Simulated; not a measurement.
A crystal relaxed with r2SCAN has space group Pmm2 (No. 25) and a = 3.402 Å, b = 6.874 Å, c = 4.833 Å.

```
atom  site       x       y       z
  Xx    1a  0.0000  0.0000  0.9963
   N    1c  0.5000  0.0000  0.1991
  In    2h  0.5000  0.2366  0.4991
   N    2g  0.0000  0.2264  0.7717
  In    1b  0.0000  0.5000  0.9974
   N    1d  0.5000  0.5000  0.2657
```

r2SCAN gives a direct gap of 0.59 eV at Γ. With HSE06 the gap is 1.27 eV and direct, at Γ. With PBE the gap is 0.27 eV and direct, at Γ. Meshes: r2SCAN 8×4×6, HSE06 4×2×4, PBE 8×4×6. r2SCAN's ε∞ is 7.2 along x and y, 6.7 along z.

Q: Which element is Xx?
A. B
B. Al
C. Tl
D. Ga

A: B. Xx is Al: an ordered 8-atom cell of AlIn3N4 on the zincblende lattice (Pmm2). Al is surrounded by 4 N at 1.90–1.96 Å; N is surrounded by 2 Al at 1.96 Å and 2 In at 2.18 Å; In is surrounded by 4 N at 2.13–2.18 Å; N is surrounded by 1 Al at 1.90 Å and 3 In at 2.15–2.17 Å; In is surrounded by 4 N at 2.14–2.17 Å; N is surrounded by 4 In at 2.13–2.14 Å.

These are computed values for a spin-unpolarised cell that may be hypothetical; none is a measurement.

No spin-orbit coupling is included; it can move band edges with weight on the heavy atoms by tenths of an eV.

The meshes of the hybrids are coarse, so their gaps aren't converged to the digits shown.

Time and hardware: 7 timed runs behind this (inputs of 8 atoms) took 7.2 s to 2.7 min of wall time each (median 33 s), on 4 threads of AMD EPYC 9B14 (Zen 4). Among them: PBE band structure, 7.2 s; r2SCAN single point, 12 s; PBE relaxation, 31 s; r2SCAN relaxation, 33 s; HSE06 single point, 58 s. This isn't a like-for-like benchmark. The hosts were shared, so the times are rough. The program was a development build.
